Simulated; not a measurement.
A plane-wave run on ZrSnPt

Input file of the program:

```yaml
crystal:
  lattice:
    - [7.137068, 0.0, 0.0]
    - [-3.568534, 6.180886, 0.0]
    - [0.0, 0.0, 3.815801]
  atoms:
    - { symbol: Pt, position: [0.3333, 0.6667, 0.0] }
    - { symbol: Pt, position: [0.6667, 0.3333, 0.0] }
    - { symbol: Zr, position: [0.605, 0.0, 0.5] }
    - { symbol: Zr, position: [0.395, 0.395, 0.5] }
    - { symbol: Zr, position: [0.0, 0.605, 0.5] }
    - { symbol: Pt, position: [0.0, 0.0, 0.5] }
    - { symbol: Sn, position: [0.265, 0.0, 0.0] }
    - { symbol: Sn, position: [0.735, 0.735, 0.0] }
    - { symbol: Sn, position: [0.0, 0.265, 0.0] }
  symmetry: { tolerance: 0.0003 }
kpoints:
  mp_grid: { grid: [4, 4, 7], shift: [0, 0, 0] }
  band_path:
    path:
      - [0.0, 0.0, 0.0]
      - [0.5, 1.5e-07, 0.0]
      - [0.33333333, 0.33333349, 0.0]
      - [0.0, 0.0, 0.0]
      - [0.0, 0.0, 0.5]
      - [0.5, 1.5e-07, 0.5]
      - [0.33333333, 0.33333349, 0.5]
      - [0.0, 0.0, 0.5]
      - [0.5, 1.5e-07, 0.5]
      - [0.5, 1.5e-07, 0.0]
      - [0.33333333, 0.33333349, 0.5]
    npoints: 6
magnetization:
  spin_polarized: false
scf:
  occupations: { method: methfessel_paxton, width: 0.0163 }
  lower_state_search: "off"
  max_iter: 200
hamiltonian:
  pseudopotentials: { kind: paw }
  xc: pbesol
basis:
  ecutwfc: 420
  fft_grid_basis: typed
output:
  forces: true
  stress: true
  eigenvalues: true
  bader: true
  populations: true
  elf: true
  write_potential: true
  volumetric_format: npy
  dos:
    e_range: [-12, 8]
    de: 0.05
    projected: { site_lists: { Pt: [Pt], Sn: [Sn], Zr: [Zr] } }
checkpoint:
  read: saved_state
```

The run starts from an earlier solution of this cell. 

Output (shortened):

```
SCF iter   1: F=—  Δρ=1.44e-3  dr2=4.30e-3
SCF iter   2: F=—  S|Δr|=    0.00e0  Δρ=8.10e-4  dr2=1.72e-3
SCF iter   3: F=—  S|Δr|=    0.00e0  Δρ=1.64e-4  dr2=5.36e-5
SCF iter   4: F=—  S|Δr|=    0.00e0  Δρ=3.27e-5  dr2=2.03e-6
SCF iter   5: F=—  S|Δr|=    0.00e0  Δρ=9.69e-6  dr2=1.77e-7
SCF iter   6: F=-67394.0385 eV  S|Δr|=    0.00e0  Δρ=2.65e-6  dr2=1.05e-8
Free energy (F): -67394.0385 eV
Harris-Foulkes:  -67394.0385 eV  (|F-HF|=8.05e-9)
Internal energy: -67394.0377 eV  (E = F + TS)
E sigma→0 (E₀):  -67394.0383 eV
Entropy (-TS):   -0.0008 eV (-0.093 meV/atom)
Fermi energy:    18.2178 eV
--- Per-component energies (eV) ---
  E_band       = -843.3979
  E_kinetic    = 3498.3101
  E_local      = -9328.4604  (includes V_loc(G=0)·N_el)
  E_nonlocal   = 758.5676
  E_hartree    = 4107.6067
  E_xc         = -2410.3466
  E_vxc        = -1783.7158  (∫ρ·V_xc dr)
  E_paw        = -48856.9735  (= ΣΔE_a)
  E_vpaw       = -2203.3124  (= ΣTr[D̂ρ^β])
  E_aug_tail   = 0.0006  (compensation charges beyond the density's cutoff)
  E_ewald      = -15164.9549
  E_core_change = 2.2126  (= ΣΔE_core)
  E_smearing   = -0.0008  (= −TS)
--- Forces (eV/Å), atoms counted from 1 ---
  atom   1  Pt     0.0000     0.0000     0.0000
  atom   2  Pt     0.0000     0.0000     0.0000
  atom   3  Zr    -0.2203     0.0000     0.0000
  atom   4  Zr     0.1102     0.1908     0.0000
  atom   5  Zr     0.1102    -0.1908     0.0000
  atom   6  Pt     0.0000     0.0000     0.0000
  atom   7  Sn     0.4751     0.0000     0.0000
  atom   8  Sn    -0.2375    -0.4114     0.0000
  atom   9  Sn    -0.2375     0.4114     0.0000
--- Stress (GPa, compression-positive) ---
        5.2995       0.0000       0.0000
        0.0000       5.2995       0.0000
        0.0000       0.0000       9.9227
  P = ⅓ Tr σ = 6.8406 GPa (68.406 kbar)
--- Löwdin populations: 9 sites ---
  site symbol       q [e]
     0     Pt     17.7207
     1     Pt     17.7207
     2     Zr     11.7305
     3     Zr     11.7305
     4     Zr     11.7305
     5     Pt     17.7058
     6     Sn     14.2904
     7     Sn     14.2904
     8     Sn     14.2904
  spilling = 0.0060 (of n_electrons = 132.0000)
--- Bader charges: 9 sites ---
  site symbol  charge [e]  shift [e]
     0     Pt     -1.8343     0.0014
     1     Pt     -1.8344     0.0014
     2     Zr      1.5447     0.0001
     3     Zr      1.5447     0.0001
     4     Zr      1.5447     0.0001
     5     Pt     -1.6012     0.0026
     6     Sn      0.2119     0.0016
     7     Sn      0.2119     0.0016
     8     Sn      0.2119     0.0016
```

Total energies depend on the potentials used, so only differences within one code and one set of settings carry meaning.

Origin: a known structure type with other elements, at an estimated volume, so it need not be a known compound.

Cost: the run behind this (9 atoms in its input) took 1.8 min of wall time on one thread (processor not recorded). The program was a development build.
